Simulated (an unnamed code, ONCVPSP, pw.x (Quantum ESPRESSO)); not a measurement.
**Equation-of-state test of one ONCV potential (Ge)**

| Quantity | Value |
| --- | --- |
| Element | Ge |
| Generator | ONCVPSP 4.0.1.1 (patched build) |
| Type | optimised norm-conserving Vanderbilt (ONCV) |
| Functional | PBE |
| Relativity | scalar-relativistic |
| Frozen core | [Ar] |
| Valence charge | 14 |
| Reference configuration | 3d10 4s2 4p2 |
| Partial waves | 4s: rc 1.86 bohr, ncon 4, nbas 7, qcut 4.8 1/bohr, 2 projectors, debl 3.7 Ha; 4p: rc 2.52 bohr, ncon 5, nbas 8, qcut 4 1/bohr, 2 projectors, debl 3.4 Ha; 3d: rc 1.50 bohr, ncon 3, nbas 7, qcut 10.9 1/bohr, 1 projector |
| Local potential | polynomial inside 1.38 bohr (lpopt 5, dvloc0 2 Ha) |
| Core correction | none |

Atomic tests: cutoffs needed: 47 Ha and 52 Ha (the cutoffs (Ha) at which the residual kinetic energy of the hardest occupied pseudo-wave falls to 1 and 0.1 mHa per electron); ghost test: no bound ghost flagged; GHOST(+) flagged for s at 161.5 eV; largest excitation error: +5.4 meV (all-electron minus pseudo) for 3d10 4s1 4p0, out of 4 test configurations.

Crystal test: diamond Ge in pw.x 7.5, no spin, 8³ k-points, Fermi–Dirac smearing 0.01 Ry, cutoffs 125/500 Ry. The reference is all-electron LAPW (unnamed code) with the same functional, mesh and smearing; V0 and B0 come from Birch–Murnaghan fits to the pressures at five volumes. Errors are pseudo minus all-electron; Δ is the rms difference of the E(V) curves that follow from these fits, minima aligned, over ±6 % about the mean V0. Mesh and smearing are coarse, so the numbers serve the comparison and aren't converged zero-temperature values; the lattice is a test structure that the element need not adopt.

All-electron: a0 = 5.765 Å (V0 = 23.95 Å³/atom), B0 = 57.6 GPa.

Problem. How far does the potential miss the all-electron equation of state?

Solution. mean pressure error (GPa): +0.76; a0 (Å): 5.790; a0 error (%): +0.43; B0 error (%): -1.5; Δ (meV/atom): 3.9. The largest radius (2.52 bohr) exceeds half the bond length (2.36 bohr), so the spheres overlap, which is one possible source of error among others.

```
V (Å³/atom)  P all-electron (GPa)  P pseudo (GPa)
     22.753                  3.34            4.24
     23.352                  1.55            2.38
     23.951                  0.00            0.76
     24.550                 -1.34           -0.65
     25.149                 -2.50           -1.87
```

Problem. At the middle volume, how do free energy and pressure move when the wave cutoff is lowered (ecutrho kept at four times it)?

Solution.

```json
{"cutoff (Ry)": "56", "shift of F (meV/atom)": "+73304.6", "shift of P (GPa)": "-1872.45"}
{"cutoff (Ry)": "75", "shift of F (meV/atom)": "+7333.9", "shift of P (GPa)": "-346.00"}
{"cutoff (Ry)": "100", "shift of F (meV/atom)": "+85.5", "shift of P (GPa)": "-8.77"}
```

The run at the middle volume (29 k-points, 8 iterations) took about 2.4 min on one core of a shared host (Neoverse-N1, 64 threads, 124 GiB, load 57).
